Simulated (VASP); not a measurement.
Wanted: the native input for a VASP 6.6.1 run.

| Quantity | Value |
| --- | --- |
| Task | relaxation of cell and atoms |
| Functional | PBE |
| Potentials or basis | VASP PAW PBE potentials, release 64 (Al, Ru_pv) |
| Cutoff | 600 eV |
| k mesh | 9 × 9 × 7 |
| Occupations | methfessel-paxton, width 0.2 eV |
| Spin | no spin polarisation |
| Further INCAR settings | ALGO = Normal; EDIFF = 1e-07; IBRION = 2; EDIFFG = -0.02; NSW = 40; ISIF = 3 |

The structure of AlRu lies in POSCAR:

```
AlRu
1.0
    2.8507109300      0.0000000000      0.0000000000
    0.0000000000      2.8507109300      0.0000000000
    0.0000000000      0.0000000000      3.8660285800
Al Ru
1 1
Direct
    0.5000000000      0.5000000000      0.5000000000
    0.0000000000      0.0000000000      0.0000000000
```

The cell was built by a generator and needn't be a form met in nature.

The input as run:

INCAR

```
SYSTEM = AlRu
ALGO     = Normal         ! electronic algorithm
EDIFF    = 1E-7           ! SCF threshold, eV
EDIFFG   = -0.02          ! ionic threshold
ENCUT    = 600            ! plane-wave cutoff, eV
GGA      = PE             ! functional
IBRION   = 2              ! ionic algorithm
ISIF     = 3              ! what is computed and relaxed
ISMEAR   = 1              ! smearing method
LASPH    = .True.         ! aspherical terms in the spheres
LCHARG   = .False.        ! write CHGCAR
LREAL    = .False.        ! projectors in reciprocal space
LWAVE    = .False.        ! write WAVECAR
NELM     = 80             ! most SCF steps
NSW      = 40             ! ionic steps
PREC     = Accurate       ! precision mode
SIGMA    = 0.2            ! smearing width, eV
```

KPOINTS

```
k-points
0
Gamma
  9 9 7
  0 0 0
```

Potentials or basis: VASP PAW PBE potentials, release 64 (Al, Ru_pv).

Command:

```bash
$ cat potpaw_PBE.64/Al/POTCAR potpaw_PBE.64/Ru_pv/POTCAR > POTCAR
$ mpirun -np 1 vasp_std > vasp.out
```

Results of the run:

| Quantity | Value |
| --- | --- |
| Relaxed volume | 13.53 Å³/atom |
| Relaxed cell | a = 3.010 Å, b = 3.010 Å, c = 2.986 Å, α = 90.00°, β = 90.00°, γ = 90.00° |
| Space group after relaxing (to 0.05 Å) | Pm-3m (No. 221) |
| Energy gained by relaxing | 400.7 meV/atom |
| Ionic steps | 12 |
| Pressure after relaxing | 0.1 GPa |
| Band gap on the k mesh | none (metal or under the smearing width) |

It took 5.7 min on 1 thread of AMD EPYC 7R43 64-Core Processor (Zen 3) (shared host), peak memory 0.14 GiB.
